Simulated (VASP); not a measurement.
Write the native input for VASP 6.6.1 that does the following.

```yaml
Task: single point
Functional: PBEsol
Potentials_or_basis: VASP PAW PBE potentials, release 64 (Pr, N)
Cutoff: 520 eV
k_mesh: 6 × 6 × 6
Occupations: gaussian, width 0.05 eV
Spin: collinear spin, ferromagnetic start
Starting_moments: "[2.0, 0.0] μB"
Fixed_moment: 4 μB
Hubbard_terms: Pr f U = 5 eV
Further_INCAR_settings: ALGO = Normal; EDIFF = 1e-06; NBANDS = 20
```

The structure of PrN lies in POSCAR:

```
PrN
1.0
    0.0000000000      2.5750020400      2.5750020400
    2.5750020400      0.0000000000      2.5750020400
    2.5750020400      2.5750020400      0.0000000000
Pr N
1 1
Direct
    0.5000000000      0.5000000000      0.5000000000
    0.0000000000      0.0000000000      0.0000000000
```

The cell comes from a database or a generator and needn't be the stable form of this composition.

The input as run:

INCAR

```
SYSTEM = PrN
  PREC = Accurate
  ENCUT = 520
  EDIFF = 1E-6
  ISMEAR = 0
  SIGMA = 0.05
  LREAL = .FALSE.
  LASPH = .TRUE.
  NELM = 150
  ALGO = Normal
  ISIF = 2
  LWAVE = .FALSE.
  LCHARG = .FALSE.
  ISPIN = 2
  MAGMOM = 2 0
  LORBIT = 11
  NUPDOWN = 4
  LMAXMIX = 6
  LDAU = .TRUE.
  LDAUTYPE = 2
  LDAUL = 3 -1
  LDAUU = 5 0
  LDAUJ = 0 0
  LDAUPRINT = 1
  GGA = PS
  NBANDS = 20
```

KPOINTS

```
regular mesh
0
G
  6 6 6
  0 0 0
```

Potentials or basis: VASP PAW PBE potentials, release 64 (Pr, N).

Run with:

```console
$ cat potpaw_PBE.64/Pr/POTCAR potpaw_PBE.64/N/POTCAR > POTCAR
$ mpirun -np 1 vasp_std > vasp.out
```

Results of the run:

The pressure is 2.6 GPa, the net moment is 4.00 μB per cell and the site moments are Pr +2.64; N +0.55 μB. The valence electrons inside the program's atomic spheres are Pr 10.27; N 3.54.

Caveat: the magnetic or orbital state may not be the lowest; the moment is held away from its start; the PAW data sets were made with another functional, which shifts forces and pressure a little; the total moment is fixed, so each spin has its own Fermi level.

It took 24 s on 1 thread of AMD EPYC 9R45 96-Core Processor (Zen 5), with other jobs on the host, peak memory 0.16 GiB.
